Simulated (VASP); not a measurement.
Input of a VASP 6.6.1 run:

Contents of INCAR:

```
ALGO = Fast
EDIFF = 1E-8
ENCUT = 520
GGA = PE
ISIF = 2
ISMEAR = -1
LASPH = T
LCHARG = F
LEFG = T
LREAL = F
LWAVE = F
NBANDS = 19
NELM = 100
PREC = Accurate
SIGMA = 0.05
```

File KPOINTS:

```
k-points
0
Gamma
  10 10 10
```

Contents of POSCAR:

```
Zr
1.0
    0.0000000000      3.1386495364      3.1386495364
    3.1386495364      0.0000000000      3.1386495364
    3.1386495364      3.1386495364      0.0000000000
Zr
2
Direct
    0.0000000000      0.0000000000      0.0000000000
    0.2500000000      0.2500000000      0.2500000000
```

Potentials or basis: VASP PAW PBE potentials, release 64 (Zr_sv).

Command:

```console
$ cat potpaw_PBE.64/Zr_sv/POTCAR > POTCAR
$ mpirun -np 1 vasp_std > vasp.out
```

Problem. Predict the pressure.

Solution. 0.1 GPa.

Problem. Estimate the band gap on the k mesh.

Solution. None (metal or under the smearing width).

Electric field gradients, principal values (V/Å²):
```csv
atom,Vxx,Vyy,Vzz
1 Zr,0.000,0.000,0.000
2 Zr,0.000,0.000,0.000
```

Cost: the VASP run behind this (2 atoms in its input) took 2.1 min of wall time on one MPI rank of Intel Xeon Platinum 8488C (Sapphire Rapids). The host was shared with other jobs.
